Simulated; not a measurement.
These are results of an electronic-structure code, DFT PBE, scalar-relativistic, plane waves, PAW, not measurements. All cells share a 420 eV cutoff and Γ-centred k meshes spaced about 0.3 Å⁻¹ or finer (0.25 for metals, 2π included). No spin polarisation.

These are static total energies at zero pressure.

Compare these two cells of Sc3BP4, each relaxed at this level.

1.

```
CELL_PARAMETERS angstrom
0.00000 5.44857 3.80230
3.68726 0.00000 3.80230
3.68726 5.44857 0.00000
ATOMIC_POSITIONS crystal
Sc 0.45661 0.45661 0.04339
Sc 0.95661 0.95661 0.54339
Sc 0.21438 0.21438 0.78561
B 0.86875 0.86875 0.13125
P 0.45342 0.96363 0.03637
P 0.96363 0.45342 0.54658
P 0.71133 0.17771 0.28867
P 0.17771 0.71133 0.82229
```

2.

```
CELL_PARAMETERS angstrom
6.33074 0.00000 0.00000
0.00000 6.33074 0.00000
0.00000 0.00000 6.74131
ATOMIC_POSITIONS crystal
Sc 0.50000 0.00000 0.09107
Sc 0.00000 0.50000 0.90893
Sc 0.50000 0.50000 0.50000
Sc 0.50000 0.00000 0.59107
Sc 0.00000 0.50000 0.40893
Sc 0.00000 0.00000 0.00000
B 0.50000 0.50000 0.00000
B 0.00000 0.00000 0.50000
P 0.34198 0.71389 0.83083
P 0.28611 0.34198 0.16917
P 0.65802 0.28611 0.83083
P 0.71389 0.65802 0.16917
P 0.21389 0.84198 0.33083
P 0.15802 0.21389 0.66917
P 0.78611 0.15802 0.33083
P 0.84198 0.78611 0.66917
```

Task: Which would you expect to be lower, and how large is the difference?

Result: Cell 2 is lower, by 15 meV/atom. Cell 1 has Sc and B ordered on rock salt sites, space group Fmm2 (No. 42), 19.1 Å³/atom and no gap on its mesh; cell 2 has space group P-42_1c (No. 114), 16.9 Å³/atom and no gap. The shortest distance is 1.81 Å (B–P) in cell 1 and 2.03 Å (B–P) in cell 2. The denser one is the lower, and pressure would at first widen the difference. In cell 1, around Sc on a site of symmetry 2 lie 6 P at 2.64–2.73 Å; around B lie 2 P at 1.81 Å, 1 Sc at 2.63 Å and 2 P at 3.04 Å; P on its first site is surrounded by 5 Sc at 2.64–2.67 Å and 1 B at 3.04 Å; 2 more sites not described. In cell 2, Sc on a site of symmetry 2 is surrounded by 6 P at 2.61–2.71 Å, 2 B at 3.22 Å and 4 Sc at 3.22–3.37 Å; around B lie 4 P at 2.03 Å and 6 Sc at 3.22–3.37 Å; around P lie 1 B at 2.03 Å, 4 Sc at 2.61–2.79 Å and 1 Sc at 3.04 Å; 1 more site not described. Both come from trial cells of a structure search, whose lowest cell (R3m, 18.7 Å³/atom) lies 129 meV/atom below the lower of the two.

The k mesh leaves some 4 meV/atom of noise in the energy of each metallic cell. Trial moments fell under 0.15 μB along the way in Fmm2 and P-42_1c; another start might hold them. Cells relaxed within their symmetry can be saddle points. Some structure types and database cells were kept out of the candidates from the start, so a known form may be missing.

Wall times with 8 to 16 atoms in the input, where recorded: PBE single point (2 runs), 30 s to 1.8 min each; PBE cell relaxation (3 runs), 71 s to 4.8 min each. They ran on one thread of AMD EPYC 7B13 (Zen 3). Launch command: `dft run input.yaml --threads 1 --pin off --max-ram 2560MiB --backend cpu --events-out ev --progress --plain --runs-dir out`. Each time covers all that its run computed. The hosts were shared, and the program was a development build.
